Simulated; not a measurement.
The elements of this relaxed trial sheet are hidden behind letters. The sheet is periodic along a and b; c holds vacuum.

```
lattice vectors (Å)
   2.6868   -0.0669    0.0000
  -1.2855    2.3602    0.0000
   0.0000    0.0000   37.2232
fractional positions
X 0.5000 0.5000 0.2199
X 0.5000 0.5000 0.3443
Z 0.1667 0.8333 0.2445
Z 0.8334 0.1666 0.1952
Z 0.1666 0.8334 0.3689
Z 0.8333 0.1667 0.3197
```

Theory: DFT PBE+D3(BJ), scalar-relativistic, plane waves, PAW. Cutoff 420 eV, Γ-centred 12×12×1 mesh (6-atom cell), Gaussian smearing of 0.02 eV, no spin polarisation.

```
Layer group                                : p-3m1 (No. 72)
In-plane cell                              : a = 2.688 Å, b = 2.688 Å, γ = 120.0°
Area per atom                              : 1.04 Å²
Thickness between the outermost nuclei     : 6.47 Å
Formation energy                           : −2.511 eV/atom
Gap on the 12×12×1 mesh of the 6-atom cell : 6.45 eV
```

Energies are uncorrected and count from the elements' standard states at the same level.

Question: X is a p-block element of period 3 and Z is a p-block element of period 2. Which elements are they?

Answer: X = Si, Z = O, so the formula is SiO2. Si at height 0.92 Å has 6 O at 1.80 Å; O at height 1.83 Å has 3 Si at 1.80 Å; O at height 0.00 Å has 3 Si at 1.80 Å. Other elements may fit the hints; this set was computed.

Kohn–Sham gaps at this level usually fall short of measured ones. A structure relaxed within its symmetry needn't be a true minimum.

Wall time of the runs with 6 atoms in the input, where recorded: PBE+D3(BJ) single point, 4.1 s; PBE+D3(BJ) cell relaxation (2 runs), 34 to 40 s each. They ran on one thread of AMD EPYC 9R45 (Zen 5). Launch command: `dft run input.yaml --threads 1 --pin off --max-ram 2560MiB --backend cpu --events-out ev --progress --plain --runs-dir out`. This isn't a like-for-like benchmark. The hosts were shared, and the program was a development build.
